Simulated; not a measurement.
An input:

```yaml
crystal:
  lattice:
    - [2.5121506488, 0.0, 0.0]
    - [0.0, 2.5121506488, 0.0]
    - [0.0, 0.0, 2.5121506488]
  atoms:
    - { symbol: Ru, position: [0.0, 0.0, 0.0] }
hamiltonian:
  xc: pbe
  pseudopotentials:
    kind: paw_fr
    paw:
      Ru: "pseudopotentials/Ru.paw"
basis:
  ecutwfc: 420
  fft_grid_basis: typed
kpoints:
  mp_grid: { grid: [12, 12, 12], shift: [0, 0, 0] }
magnetization:
  noncollinear: true
  spin_orbit: true
scf:
  occupations: { method: fermi_dirac, width: 0.1 }
```

and its output:

```
Engine: dft, x86_64-unknown-linux-gnu
Pseudopotentials: kind: paw_fr
Pseudopotential: Ru, paw_fr, valence charge 16, recommended cutoff 420 eV (normal) 
Functional definition: PBE
  parameter kappa = 0.804
  parameter beta = 0.06672455060314922
  exchange = pbe_x(kappa = kappa, mu = beta*pi^2/3)
  correlation = pbe_c(beta = beta)
non-collinear run that drives no moment, with spin-orbit: no starting moment large enough to seed its density (crystal.atoms[].spin), no starting occupations that ask for one, no magnetisation constraint and no magnetic field, so the semilocal B_xc is pinned to zero
Crystal: 1 atoms, lattice volume = 15.854 Å³
Basis set: ecut = 420 eV, 305 PW (Γ)
Bands: 24, of which v1, the nominal top of the filled ones, is band 16 counted from 1 (15 counted from 0)
Symmetry: 48 space group operations + 48 with time reversal
Magnetic group: BNS 221.93 (UNI 1595), of the structure as read, at distance tolerance 2.5e-5 Å
k-points: 84 of 1728
Projection manifold: j_resolved (fully-relativistic pseudo-atomic orbitals)
Non-local potential: Ru, projectors of the file, l = 0: 3, l = 1: 4, l = 2: 4, l = 3: 2
PAW form: soft (Blöchl's): semilocal exchange-correlation on the pseudo side does not see the compensation charge
PAW one-centre angular grid: Ru, 590 points (default); XC on 64 Gauss nodes
Initial density: superposition of atomic densities (chi_scale 0.1, normalization cell)
Initial wavefunctions: pseudopotential atomic-orbital guess
Functional: x = pbe(κ = 0.804, μ = 0.2195149727645171), c = pbe(β = 0.06672455060314922)
SCF iter   1: F=—  HF=-5879.514781 eV  |F-HF|=—  |Δ(HF+E_count)|=         —  Δρ=8.54e-2  dr2=1.18e0  dr2_m=0.00e0 (ungated)  ethr=3.10e-3  |M|=0.00e0 ∫|m|=0.00e0 μB  |m|>n=0.0e0 m-floor=0.0e0 τ_xc=0.0e0  β_m=0.30  ⟨swp⟩=6.9  Hψ=5110  notcnv=0  defer=28
SCF iter   2: F=—  HF=-5879.301658 eV  |F-HF|=—  |Δ(HF+E_count)|=   2.13e-1  Δρ=5.47e-2  dr2=4.87e-1  dr2_m=0.00e0 (ungated)  ethr=3.10e-3  |M|=0.00e0 ∫|m|=0.00e0 μB  |m|>n=0.0e0 m-floor=0.0e0 τ_xc=0.0e0  β_m=0.56  ⟨swp⟩=2.0  Hψ=1586  notcnv=0  defer=78
SCF iter   3: F=—  HF=-5879.158404 eV  |F-HF|=—  |Δ(HF+E_count)|=   1.43e-1  Δρ=7.88e-3  dr2=3.54e-3  dr2_m=0.00e0 (ungated)  ethr=3.04e-3  |M|=0.00e0 ∫|m|=0.00e0 μB  |m|>n=0.0e0 m-floor=0.0e0 τ_xc=0.0e0  β_m=0.78  ⟨swp⟩=2.1  Hψ=1614  notcnv=0  defer=78
SCF iter   4: F=—  HF=-5879.161192 eV  |F-HF|=—  |Δ(HF+E_count)|=   2.79e-3  Δρ=8.70e-4  dr2=7.76e-5  dr2_m=0.00e0 (ungated)  ethr=2.21e-5  |M|=0.00e0 ∫|m|=0.00e0 μB  |m|>n=0.0e0 m-floor=0.0e0 τ_xc=0.0e0  β_m=0.89  ⟨swp⟩=2.1  Hψ=1677  notcnv=0  defer=84
SCF iter   5: F=—  HF=-5879.161174 eV  |F-HF|=—  |Δ(HF+E_count)|=   1.73e-5  Δρ=1.37e-4  dr2=2.00e-6  dr2_m=0.00e0 (ungated)  ethr=4.85e-7  |M|=0.00e0 ∫|m|=0.00e0 μB  |m|>n=0.0e0 m-floor=0.0e0 τ_xc=0.0e0  β_m=0.94  ⟨swp⟩=2.7  Hψ=1689  notcnv=0  defer=84
SCF iter   6: F=-5879.161174 eV  HF=-5879.161174 eV  |F-HF|=6.88e-9  |Δ(HF+E_count)|=   1.84e-7  Δρ=6.66e-6  dr2=3.78e-9  dr2_m=0.00e0 (ungated)  ethr=6.25e-10  |M|=0.00e0 ∫|m|=0.00e0 μB  |m|>n=0.0e0 m-floor=0.0e0 τ_xc=0.0e0  ⟨swp⟩=3.0  Hψ=2642  notcnv=0
SCF 1 converged in 6 iterations: F = -5879.161174 eV  dr2 = 3.78e-9
SCF converged after 6 iterations
Magnetization: |M| = 0.0000 μB,  M = (+0.0000, +0.0000, +0.0000) μB
Absolute magnetization: 0.0000 μB (∫|m|)
  site 0: m = (+0.0000, +0.0000, +0.0000) μB, |m| = 0.0000 μB  (R = 1.04 Å)
Free energy (F): -5879.161174 eV
Harris-Foulkes:  -5879.161174 eV  (|F-HF|=6.88e-9)
Internal energy: -5879.111781 eV  (E = F + TS)
E sigma→0 (E₀):  -5879.136478 eV
Entropy (-TS):   -0.049393 eV (-49.393 meV/atom)
Fermi energy:    19.666349 eV
--- Per-component energies (eV) ---
  E_band       = -111.729376
  E_kinetic    = 515.116897
  E_local      = -1499.414177  (includes V_loc(G=0)·N_el)
  E_nonlocal   = 345.305187
  E_hartree    = 494.309878
  E_xc         = -189.563568
  E_vxc        = -237.871442  (∫ρ·V_xc dr)
  E_paw        = -3463.152306  (= ΣΔE_a)
  E_vpaw       = -223.483185  (= ΣTr[D̂ρ^β])
  E_aug_tail   = -0.000175  (compensation charges beyond the density's cutoff)
  E_ewald      = -2081.713517
  E_smearing   = -0.049393  (= −TS)
  E_closure    = 0.000000  (closes the sum)
  Σ components = -5879.161174   (vs F -5879.161174, Δ=0.00e0)
```

Launched by

```sh
dft run input.yaml --threads 1 --pin off --max-ram 3584MiB --backend cpu --events-out ev --progress --plain --runs-dir out
```

On 1 thread of Intel(R) Xeon(R) Platinum 8259CL CPU @ 2.50GHz (Skylake/Cascade Lake) (shared host) this took about 5.3 s of wall time and 5 s of CPU time.
